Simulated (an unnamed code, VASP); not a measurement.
## TaInS3 in two plane-wave programs

Aim: how closely do two programs agree when they are given the same cell, functional and k mesh? The cell is generated by rule, not measured, and may not be a known phase. The cell is taken from a series of runs on this material, whose earlier steps may have relaxed, scaled, displaced or heated it; both programs get it as it stands.

Method: plane waves, with VASP 6.6.1 beside it; PBE, in the unnamed code.

The structure was built from a prototype and need not be the compound's stable phase.

## 1. The structure

It takes space group I4/mcm (No. 140, tetragonal). The conventional cell has a = 6.870 Å, b = 6.870 Å, c = 9.715 Å, α = 90.00°, β = 90.00°, γ = 90.00°. Nearest to In lie 8 S at 3.34 to 3.43 Å. Nearest to Ta lie 6 S at 2.43 Å. Nearest to S lie 2 Ta at 2.43 Å. S has 2 Ta at 2.43 Å nearest. Farther neighbours and most contacts between anions are not listed.

As a file:

```cif
data_structure
_symmetry_space_group_name_H-M 'I4/mcm'
_symmetry_Int_Tables_number 140
_cell_length_a 6.8697
_cell_length_b 6.8697
_cell_length_c 9.7152
_cell_angle_alpha 90.000
_cell_angle_beta 90.000
_cell_angle_gamma 90.000
_cell_volume 458.48
loop_
_atom_site_label
_atom_site_type_symbol
_atom_site_symmetry_multiplicity
_atom_site_Wyckoff_symbol
_atom_site_fract_x
_atom_site_fract_y
_atom_site_fract_z
_atom_site_occupancy
In1 In 4 b 0.00000 0.50000 0.25000 1
Ta1 Ta 4 c 0.00000 0.00000 0.50000 1
S1 S 8 h 0.26441 0.23559 0.50000 1
S2 S 4 a 0.50000 0.50000 0.25000 1
```

## 2. VASP: single point, PBE, pair 1

A single point takes one fixed geometry, so differences don't come from the geometry; what else differs is listed under the comparison.

Lines of VASP's logs that name or quote its potential files are left out.

Contents of INCAR:

```
SYSTEM = TaInS3
PREC = Accurate
ENCUT = 500
EDIFF = 1E-06
NELM = 120
ISMEAR = 1
SIGMA = 0.2
LREAL = .FALSE.
ALGO = Normal
GGA = PE
NBANDS = 52
LASPH = .TRUE.
LORBIT = 11
LWAVE = .FALSE.
LCHARG = .FALSE.
ISIF = 2
GGA_COMPAT = .FALSE.
KPAR = 2
```

Contents of POSCAR:

```
TaInS3
1.0
    4.8575955774      4.8575955774      0.0000000000
    4.8575955774      0.0000000000      4.8575955774
    4.8575955774      0.0000000000     -4.8575955774
In Ta S
2 2 6
Direct
    0.0000000000      1.0000000000      0.0000000000
    0.0000000000      0.5000000000      0.5000000000
    0.5000000000      0.2500000000      0.7500000000
    0.5000000000      0.7500000000      0.2500000000
    0.5000000000      0.0144104216      0.0144104216
    0.5000000000      0.4855895784      0.4855895784
    0.0000000000      1.0000000000      0.5000000000
    0.0000000000      0.5000000000      0.0000000000
    0.5000000000      0.9855895784      0.5144104216
    0.5000000000      0.5144104216      0.9855895784
```

Contents of KPOINTS:

```
Automatic mesh
0
Gamma
8 8 8
0 0 0
```

PAW data sets: In_d, Ta_pv and S (PBE family, release 64).

Launch:

```sh
$ mpirun -np 2 vasp_std
```

Numbers of over 12 decimals in the logs are rounded to 6 here.

Log:

```text
[banner, memory and clock lines left out]
running    2 mpi-ranks, on    1 nodes
 distrk:  each k-point on    1 cores,    2 groups
 distr:  one band on    1 cores,    1 groups

 POSCAR found type information on POSCAR InTaS
 POSCAR found :  3 types and      10 ions
 LDA part: xc-table for (Slater+PW92), standard interpolation
 POSCAR, INCAR and KPOINTS ok, starting setup
 FFT: planning ... GRIDC
 FFT: planning ... GRID_SOFT
 FFT: planning ... GRID
 WAVECAR not read
 entering main loop
       N       E                     dE             d eps       ncg     rms          rms(c)
DAV:   1     0.851549802596E+03    0.85155E+03   -0.37811E+04  6144   0.163E+03
DAV:   2     0.677234186935E+02   -0.78383E+03   -0.75548E+03  6432   0.438E+02
DAV:   3    -0.564501576701E+02   -0.12417E+03   -0.11873E+03  7772   0.169E+02
DAV:   4    -0.650273660314E+02   -0.85772E+01   -0.84699E+01  7636   0.435E+01
DAV:   5    -0.654886680663E+02   -0.46130E+00   -0.46013E+00  9436   0.106E+01    0.259E+01
DAV:   6    -0.595406840464E+02    0.59480E+01   -0.25174E+01  8220   0.207E+01    0.128E+01
DAV:   7    -0.593022709418E+02    0.23841E+00   -0.34426E+00  8044   0.858E+00    0.827E+00
DAV:   8    -0.592134067194E+02    0.88864E-01   -0.85870E-01  8040   0.434E+00    0.139E+00
DAV:   9    -0.591872748299E+02    0.26132E-01   -0.19603E-01  7500   0.200E+00    0.583E-01
DAV:  10    -0.591864567991E+02    0.81803E-03   -0.17601E-02  8252   0.706E-01    0.300E-01
DAV:  11    -0.591873096854E+02   -0.85289E-03   -0.31932E-03  8624   0.233E-01    0.144E-01
DAV:  12    -0.591867931885E+02    0.51650E-03   -0.31883E-03  7696   0.205E-01    0.691E-02
DAV:  13    -0.591867409086E+02    0.52280E-04   -0.28466E-04  7176   0.730E-02    0.276E-02
DAV:  14    -0.591867459748E+02   -0.50662E-05   -0.20397E-05  8276   0.265E-02    0.150E-02
DAV:  15    -0.591867402096E+02    0.57652E-05   -0.18332E-05  6968   0.168E-02    0.304E-03
DAV:  16    -0.591867402779E+02   -0.68302E-07   -0.14616E-06  5552   0.522E-03
   1 F= -.59186740E+02 E0= -.59185237E+02  d E =-.450835E-02
```

From OUTCAR (step 2):

```text
ion  position               nearest neighbor table
   1  0.000  0.000  0.000-   9 3.34  10 3.34   5 3.34   6 3.34
   2  0.000  0.500  0.500-   5 3.34   6 3.34   9 3.34  10 3.34
   3  0.500  0.250  0.750-   7 2.43   8 2.43   5 2.43   9 2.43  10 2.43   6 2.43
   4  0.500  0.750  0.250-   8 2.43   7 2.43   5 2.43   9 2.43  10 2.43   6 2.43
   5  0.500  0.014  0.014-   3 2.43   4 2.43   1 3.34   2 3.34
   6  0.500  0.486  0.486-   3 2.43   4 2.43   1 3.34   2 3.34
   7  0.000  0.000  0.500-   4 2.43   3 2.43
   8  0.000  0.500  0.000-   3 2.43   4 2.43
   9  0.500  0.986  0.514-   3 2.43   4 2.43   2 3.34   1 3.34
  10  0.500  0.514  0.986-   3 2.43   4 2.43   2 3.34   1 3.34

  LATTYP: Found a face centered cubic cell.
 ALAT       =     9.7151911548

 Subroutine GETGRP returns: Found 16 space group operations
 (whereof  8 operations were pure point group operations)

The static configuration has the point symmetry D_2d.
 The point group associated with its full space group is D_4h.

 Found     59 irreducible k-points:

   k-points           NKPTS =     59   k-points in BZ     NKDIM =     59   number of bands    NBANDS=     52

   dimension x,y,z NGX =    50 NGY =   50 NGZ =   50
   dimension x,y,z NGXF=   100 NGYF=  100 NGZF=  100

   ENCUT  =  500.0 eV  36.75 Ry    6.06 a.u.  12.53 12.53 12.53*2*pi/ulx,y,z

   NELECT =      84.0000    total number of electrons

 k-points in reciprocal lattice and weights: Automatic mesh
   0.00000000  0.00000000  0.00000000       0.002
   0.12500000  0.00000000  0.00000000       0.004
   0.12500000  0.12500000  0.12500000       0.008
   0.25000000  0.00000000  0.00000000       0.004
   0.25000000  0.25000000  0.25000000       0.008
   0.37500000  0.00000000  0.00000000       0.004
   0.37500000  0.37500000  0.37500000       0.008
   0.50000000  0.00000000  0.00000000       0.002
   0.50000000  0.50000000  0.50000000       0.004
[...]
-0.25000000  0.25000000  0.25000000       0.008
   0.25000000  0.50000000  0.50000000       0.004

 average (electrostatic) potential at core
       1 -96.0250       2 -96.0250       3 -39.6288       4 -39.6288       5 -86.7114
       6 -86.7114       7 -86.7176       8 -86.7176       9 -86.7114      10 -86.7114

 E-fermi :   4.3265

 k-point     1 :       0.0000    0.0000    0.0000
  band No.  band energies     occupation
    ...
     39       3.5201      2.00000
     40       3.8801      2.00704
     41       3.8801      2.00704
     42       3.9243      2.01543
     43       4.3512      0.79267
     44       4.4149      0.32700
     45       4.4149      0.32700
     46       6.1762     -0.00000
     47       6.3317     -0.00000
     48       6.7398     -0.00000
    ...

 k-point     2 :       0.1250    0.0000    0.0000
  band No.  band energies     occupation
    ...
     39       3.4082      2.00000
     40       3.9309      2.01716
     41       4.1803      1.94052
     42       4.1803      1.94052
     43       4.3552      0.75980
     44       4.5882     -0.06898
     45       4.5882     -0.06898
     46       6.1857     -0.00000
     47       6.5716     -0.00000
     48       6.5716     -0.00000
    ...

 k-point     3 :       0.1250    0.1250    0.1250
  band No.  band energies     occupation
    ...
     39       3.4075      2.00000
     40       3.8762      2.00654
     41       4.1970      1.88021
     42       4.2209      1.77035
     43       4.3577      0.73920
     44       4.5902     -0.06852
     45       4.6130     -0.06104
     46       6.2362     -0.00000
     47       6.5415     -0.00000
     48       6.5810     -0.00000
    ...

  Total       -0.5157416     -0.2797829     -0.5157416      0.0000000      0.0000000      0.0000000
  in kB       -3.6045303     -1.9554091     -3.6045303      0.0000000      0.0000000      0.0000000
  external PRESSURE =      -3.0548232 kB  Pullay stress =       0.0000000 kB

  energy-cutoff  :      500.00
  volume of cell :      229.24
      direct lattice vectors                 reciprocal lattice vectors
     4.857595577  4.857595577  0.000000000     0.000000000  0.205863165  0.000000000
     4.857595577  0.000000000  4.857595577     0.102931583 -0.102931583  0.102931583
     4.857595577  0.000000000 -4.857595577     0.102931583 -0.102931583 -0.102931583

 POSITION                                       TOTAL-FORCE (eV/Angst)
 -----------------------------------------------------------------------------------
      0.00000      0.00000      0.00000         0.000000      0.000000     -0.000000
      4.85760      0.00000      0.00000         0.000000      0.000000     -0.000000
      7.28639      2.42880     -2.42880         0.000000      0.000000     -0.000000
      7.28639      2.42880      2.42880         0.000000      0.000000     -0.000000
      2.56880      2.42880      0.00000         0.143025     -0.000000     -0.000000
      7.14639      2.42880      0.00000        -0.143025      0.000000     -0.000000
      2.42880      0.00000     -2.42880         0.000000      0.000000     -0.000000
      2.42880      0.00000      2.42880         0.000000      0.000000     -0.000000
      9.71519      2.42880      2.28880         0.000000      0.000000     -0.143025
      9.71519      2.42880     -2.28880         0.000000     -0.000000      0.143025
 -----------------------------------------------------------------------------------
    total drift:                                0.000000      0.000000     -0.000000

  FREE ENERGIE OF THE ION-ELECTRON SYSTEM (eV)
  ---------------------------------------------------
  free  energy   TOTEN  =       -59.1867402779 eV

  energy  without entropy=      -59.1822319317  energy(sigma->0) =      -59.18523750

 total charge
# of ion       s       p       d       tot
------------------------------------------
    1        1.179   0.144   9.853  11.176
    2        1.179   0.144   9.853  11.176
    3        0.304   6.205   2.171   8.681
    4        0.304   6.205   2.171   8.681
    5        1.337   2.406   0.000   3.743
    6        1.337   2.406   0.000   3.743
    7        1.338   2.407   0.000   3.744
    8        1.338   2.407   0.000   3.744
    9        1.337   2.406   0.000   3.743
   10        1.337   2.406   0.000   3.743
--------------------------------------------------
tot         10.991  27.135  24.048  62.175

[... 3 further parts left out ...]
```

The run ends at a pressure of -0.31 GPa, with forces up to 0.14 eV/Å.

## 3. The unnamed code: single point, PBE, pair 1

The unnamed code runs on its PAW soft_1 files.

The same cell, functional, mesh and smearing now go to the unnamed code, which takes its cutoff from its data sets.

Contents of input.yaml:

```yaml
crystal:
  lattice:
    - [4.8575955774, 4.8575955774, 0.0]
    - [4.8575955774, 0.0, 4.8575955774]
    - [4.8575955774, 0.0, -4.8575955774]
  atoms:
    - { symbol: In, position: [0.0, 0.0, 1.0] }
    - { symbol: In, position: [0.0, 0.5, 0.5] }
    - { symbol: Ta, position: [0.5, 0.25, 0.75] }
    - { symbol: Ta, position: [0.5, 0.75, 0.25] }
    - { symbol: S, position: [0.5, 0.0144104216, 1.0144104216] }
    - { symbol: S, position: [0.5, 0.4855895784, 0.4855895784] }
    - { symbol: S, position: [0.0, 0.0, 0.5] }
    - { symbol: S, position: [0.0, 0.5, 0.0] }
    - { symbol: S, position: [0.5, -0.0144104216, 0.5144104216] }
    - { symbol: S, position: [0.5, 0.5144104216, -0.0144104216] }
kpoints:
  mp_grid: { grid: [8, 8, 8] }
hamiltonian:
  xc: pbe
  pseudopotentials: { kind: paw, paw: { folder: soft_1 } }
scf:
  occupations: { method: methfessel_paxton, width: 0.2 }
output:
  forces: true
  stress: true
  eigenvalues: true
```

Launch:

```sh
$ dft run input.yaml --threads 4 --pin off --max-ram 16384MiB --backend cpu --events-out ev --progress --plain --runs-dir out
```

Log:

```text
Engine: dft, aarch64-unknown-linux-gnu
Pseudopotentials: kind: paw
Pseudopotential: In, paw, valence charge 13, recommended cutoff 420 eV (normal), soft_1/In.paw
Pseudopotential: Ta, paw, valence charge 13, recommended cutoff 420 eV (normal), soft_1/Ta.paw
Pseudopotential: S, paw, valence charge 6, recommended cutoff 420 eV (normal), soft_1/S.paw
Functional definition: PBE
  parameter kappa = 0.804
  parameter beta = 0.066725
  exchange = pbe_x(kappa = kappa, mu = beta*pi^2/3)
  correlation = pbe_c(beta = beta)
Crystal: 10 atoms, lattice volume = 229.242 Å³
Basis set: ecut = 420 eV, 4477 PW (Γ), exchange–correlation on 96×96×96 points (8 copies of the dense FFT grid, shifted against one another)
Bands: 54, of which v1, the nominal top of the filled ones, is band 44 counted from 1 (43 counted from 0)
Symmetry: 16 space group operations
Space group: I4/mcm (ITA 140), of the structure as read, at distance tolerance 6.1e-5 Å
k-points: 59 of 512
Non-local potential: In, projectors of the file, l = 0: 2, l = 1: 2, l = 2: 2, l = 3: 1
Non-local potential: Ta, projectors of the file, l = 0: 3, l = 1: 2, l = 2: 2, l = 3: 1
Non-local potential: S, projectors of the file, l = 0: 2, l = 1: 2, l = 2: 1
PAW form: soft (Blöchl's): semilocal exchange-correlation on the pseudo side does not see the compensation charge
PAW one-centre angular grid: In, 590 points (default); XC on 64 Gauss nodes
PAW one-centre angular grid: Ta, 590 points (default); XC on 64 Gauss nodes
PAW one-centre angular grid: S, 110 points (default); XC on 64 Gauss nodes
Initial density: superposition of atomic densities (chi_scale 0.1, normalization cell, long waves kept (reshape's long-wave potential 0.00 eV rms))
Initial wavefunctions: pseudopotential atomic-orbital guess
Functional: x = pbe(κ = 0.804, μ = 0.219515), c = pbe(β = 0.066725)
SCF iter   1: F=—  HF=-36480.866218 eV  |F-HF|=—  |Δ(HF+E_count)|=         —  Δρ=2.55e-2  dr2=1.35e0  ethr=3.10e-3  ⟨swp⟩=6.2  Hψ=12620  notcnv=0
preconditioner: auto → Kerker (q_TF=auto, 2.326 Å⁻¹)  [metal: Δε(μ)=0.037 eV  Ē_g=9.820 eV  σ=0.200 eV  W_gap=0.15  n_scr=58 (ndim 8)  ℏωp=20.8 eV  f_vac=0.000  D(μ)=4.41/eV (n_scr^D=26)]
SCF iter   2: F=—  HF=-36480.627561 eV  |F-HF|=—  |Δ(HF+E_count)|=   2.39e-1  S|Δr|=    0.00e0  Δρ=1.54e-2  dr2=5.72e-1  ethr=1.54e-3  ⟨swp⟩=1.0  Hψ=3717  notcnv=0  defer=2
SCF iter   3: F=—  HF=-36480.503274 eV  |F-HF|=—  |Δ(HF+E_count)|=   1.24e-1  S|Δr|=    0.00e0  Δρ=3.47e-3  dr2=4.83e-2  ethr=6.50e-4  ⟨swp⟩=2.2  Hψ=4346  notcnv=0  defer=2
SCF iter   4: F=—  HF=-36480.499541 eV  |F-HF|=—  |Δ(HF+E_count)|=   3.73e-3  S|Δr|=    0.00e0  Δρ=1.27e-3  dr2=7.43e-3  ethr=5.48e-5  ⟨swp⟩=2.3  Hψ=5559  notcnv=0  defer=62
SCF iter   5: F=—  HF=-36480.500363 eV  |F-HF|=—  |Δ(HF+E_count)|=   8.22e-4  S|Δr|=    0.00e0  Δρ=4.48e-4  dr2=1.28e-3  ethr=8.44e-6  ⟨swp⟩=2.0  Hψ=4106  notcnv=0  defer=62
SCF iter   6: F=—  HF=-36480.500506 eV  |F-HF|=—  |Δ(HF+E_count)|=   1.43e-4  S|Δr|=    0.00e0  Δρ=1.05e-4  dr2=2.50e-5  ethr=1.45e-6  ⟨swp⟩=2.0  Hψ=4178  notcnv=0  defer=67
SCF iter   7: F=—  HF=-36480.500457 eV  |F-HF|=—  |Δ(HF+E_count)|=   4.90e-5  S|Δr|=    0.00e0  Δρ=2.48e-5  dr2=1.77e-6  ethr=2.84e-8  ⟨swp⟩=2.0  Hψ=4798  notcnv=0  defer=114
SCF iter   8: F=—  HF=-36480.500459 eV  |F-HF|=—  |Δ(HF+E_count)|=   1.38e-6  S|Δr|=    0.00e0  Δρ=6.32e-6  dr2=1.62e-7  ethr=2.02e-9  ⟨swp⟩=2.1  Hψ=4610  notcnv=0  defer=114
SCF iter   9: F=-36480.500459 eV  HF=-36480.500459 eV  |F-HF|=2.40e-10  |Δ(HF+E_count)|=   7.10e-8  S|Δr|=    0.00e0  Δρ=1.58e-6  dr2=1.56e-8  ethr=1.14e-10  ⟨swp⟩=12.1  Hψ=14501  notcnv=0
SCF 1 converged in 9 iterations: F = -36480.500459 eV  dr2 = 1.56e-8
  greatest PAW one-centre occupation: 0.999 electrons in one spin orbital (limit 2), on the Ta atom at site 3 (counted from 0), in its partial waves of l = 0
SCF converged after 9 iterations
Stability not checked: this state was not tested for a lower state beside it, because cold or Methfessel-Paxton smearing, or corrected tetrahedra, fill the levels in a way that the test cannot read (fill_not_monotonic; see scf.lower_state_search)
Free energy (F): -36480.500459 eV
Harris-Foulkes:  -36480.500459 eV  (|F-HF|=2.40e-10)
Internal energy: -36480.495928 eV  (E = F + TS)
E sigma→0 (E₀):  -36480.499326 eV
Entropy (-TS):   -0.004531 eV (-0.453 meV/atom)
Fermi energy:    7.667391 eV
--- Per-component energies (eV) ---
  E_band       = -557.707071
  E_kinetic    = 1837.123261
  E_local      = -5020.660134  (includes V_loc(G=0)·N_el)
  E_nonlocal   = 838.417009
  E_hartree    = 1862.338825
  E_xc         = -1460.690598
  E_vxc        = -1139.312777  (∫ρ·V_xc dr)
  E_paw        = -28666.128001  (= ΣΔE_a)
  E_vpaw       = -797.953220  (= ΣTr[D̂ρ^β])
  E_aug_tail   = 0.000479  (compensation charges beyond the density's cutoff)
  E_ewald      = -5870.896770
  E_smearing   = -0.004531  (= −TS)
  E_closure    = -0.000000  (closes the sum)
  Σ components = -36480.500459   (vs F -36480.500459, Δ=0.00e0)
--- Forces (eV/Å), atoms counted from 1 ---
  atom   1  In     0.00000000     0.00000000     0.00000000
  atom   2  In     0.00000000     0.00000000     0.00000000
  atom   3  Ta     0.00000000     0.00000000     0.00000000
  atom   4  Ta     0.00000000     0.00000000    -0.00000000
  atom   5  S      0.14124653     0.00000000     0.00000000
  atom   6  S     -0.14124653     0.00000000     0.00000000
  atom   7  S     -0.00000000     0.00000000     0.00000000
  atom   8  S     -0.00000000     0.00000000    -0.00000000
  atom   9  S      0.00000000     0.00000000    -0.14124653
  atom  10  S      0.00000000     0.00000000     0.14124653
  max |Σ_I F_I| component: 2.43e-17 eV/Å
--- Stress (GPa, compression-positive) ---
       -0.344338       0.000000       0.000000
        0.000000      -0.180798       0.000000
        0.000000       0.000000      -0.344338
  P = ⅓ Tr σ = -0.2898 GPa (-2.898 kbar)
--- Band table (eV; the first three rows and the last of 59) ---
  k-point 0: bands = [... 40 lower, 6.8455, 7.2229, 7.2229, 7.2673, 7.6930, 7.7565, 7.7565, 9.5211, ... 6 higher]
  k-point 1: bands = [... 40 lower, 6.6906, 7.5353, 7.5410, 7.6107, 7.6606, 7.7242, 7.7590, 9.6950, ... 6 higher]
  k-point 2: bands = [... 40 lower, 6.6176, 7.3361, 7.3555, 7.4689, 8.2055, 8.2074, 8.2615, 9.5699, ... 6 higher]
  k-point 58: bands = [... 40 lower, 6.8345, 6.8345, 7.3132, 7.5473, 7.8386, 9.6212, 9.9509, 9.9509, ... 6 higher]
```

Wall time 11 s (4 threads of Arm Neoverse V1, shared host); peak memory 0.94 GiB.

The column dr2 measures how far the density is from self-consistency, as an energy; F and HF (Harris–Foulkes) agree once it is small.

The run ends at a pressure of -0.29 GPa, with forces up to 0.14 eV/Å.

## 4. Comparison

Known differences besides the potentials themselves: the data sets hold 88 valence electrons in the unnamed code (on its PAW soft_1 files) and 84 in VASP; the cutoff is 420 eV in the unnamed code and 500 eV in VASP. Total energies have different zeros and are not compared.

The two programs side by side:

| quantity | unnamed code | VASP | difference |
| --- | --- | --- | --- |
| pressure (GPa) | -0.29 | -0.31 | +0.02 |

Forces (eV/Å; atoms numbered as in POSCAR):

| atom | unnamed code x, y, z | VASP x, y, z |
| --- | --- | --- |
| In1 | 0.000, 0.000, 0.000 | 0.000, 0.000, 0.000 |
| In2 | 0.000, 0.000, 0.000 | 0.000, 0.000, 0.000 |
| Ta3 | 0.000, 0.000, 0.000 | 0.000, 0.000, 0.000 |
| Ta4 | 0.000, 0.000, 0.000 | 0.000, 0.000, 0.000 |
| S5 | 0.141, 0.000, 0.000 | 0.143, 0.000, 0.000 |
| S6 | -0.141, 0.000, 0.000 | -0.143, 0.000, 0.000 |
| S7 | 0.000, 0.000, 0.000 | 0.000, 0.000, 0.000 |
| S8 | 0.000, 0.000, 0.000 | 0.000, 0.000, 0.000 |
| S9 | 0.000, 0.000, -0.141 | 0.000, 0.000, -0.143 |
| S10 | 0.000, 0.000, 0.141 | 0.000, 0.000, 0.143 |

The forces differ by 0.7 meV/Å r.m.s., which is 1.2 % of the r.m.s. force of 0.052 eV/Å (both taken over all components).

(Part 1 of 2 ends here.)

[Lines on the potential files, build, host, timing and source positions are cut from VASP's logs without a mark.]

[Logs are printed without paths, hosts, clocks, repeated set-up lines and the standing remarks that a program may print on its own settings, such as how far it seeks lower states.]

[Hosts, paths, dates, database ids (printed as entryN), source tags and the programs' standing remarks are cut or masked in the printed files.]

[VASP runs that did not converge can be left out without a line of their own.]
